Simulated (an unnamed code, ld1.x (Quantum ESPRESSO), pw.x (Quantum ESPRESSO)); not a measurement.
**Ta: does the TM potential hold in the solid?**

Ta (Z = 73), norm-conserving Troullier–Martins (Kleinman–Bylander form), made with ld1.x (Quantum ESPRESSO) 7.5 (PBE, scalar-relativistic). Core [Xe] 4f14, reference 5d3 6s0 6p0 (charge +2). Waves: 6s (bound, empty): rc 2.94 bohr; 5d (bound): rc 2.20 bohr; 6p (bound, empty): rc 3.94 bohr. Local part: the p channel. Core correction: Bessel-smoothed model core inside 0.80 bohr.

Atomic tests: cutoffs needed: 30 Ry and 35 Ry (the cutoffs (Ry, on a coarse ladder) from which the occupation-weighted sum of valence levels, in a spherical-Bessel basis at the reference potential, stays within 10 and 1 mRy of its value at 400 Ry); ghost test: no extra level below or beside the all-electron valence levels (s, d, p, f tested) (spherical-Bessel basis up to 400 Ry, 20 bohr box); configuration tests: 1 of 7 tests not solved or not reliable.

Crystal test: diamond Ta in pw.x 7.5, no spin, 8³ k-points, Fermi–Dirac smearing 0.01 Ry, cutoffs 50/200 Ry. The reference is all-electron LAPW (unnamed code) with the same functional, mesh and smearing; V0 and B0 come from Birch–Murnaghan fits to the pressures at five volumes. Errors are pseudo minus all-electron; Δ is the rms difference of the E(V) curves that follow from these fits, minima aligned, over ±6 % about the mean V0. Mesh and smearing are coarse, so the numbers serve the comparison and aren't converged zero-temperature values; the lattice is a test structure that the element need not adopt.

All-electron: a0 = 6.108 Å (V0 = 28.49 Å³/atom), B0 = 68.6 GPa.

How far does the potential miss the all-electron equation of state?

mean pressure error (GPa): +7.28. The pressure does not cross zero within the volumes sampled, so no fit is given. The largest radius (3.94 bohr) exceeds half the bond length (2.50 bohr), so the spheres overlap, which is one possible source of error among others. This is a poor potential for the solid. The free energy does not fall steadily as the cutoff rises, most likely since the density grid, which shrinks with it, is too coarse for the model core; the lower cutoffs are not converged. Atomic configuration tests: 1 of 7 tests not solved or not reliable.

| V (Å³/atom) | P all-electron (GPa) | P pseudo (GPa) |
| --- | --- | --- |
| 27.063 | 3.83 | 12.61 |
| 27.775 | 1.81 | 9.82 |
| 28.487 | -0.00 | 7.45 |
| 29.199 | -1.63 | 4.71 |
| 29.911 | -3.08 | 2.71 |

At the middle volume, how do free energy and pressure move when the wave cutoff is lowered (ecutrho kept at four times it)?

| cutoff (Ry) | shift of F (meV/atom) | shift of P (GPa) |
| --- | --- | --- |
| 22 | -8675.4 | +231.92 |
| 30 | -915.4 | -26.76 |
| 40 | -840.4 | +31.28 |

The run at the middle volume (29 k-points, 13 iterations) took about 17 s on one core of a shared host (Neoverse-V1, 32 threads, 247 GiB, load 18).
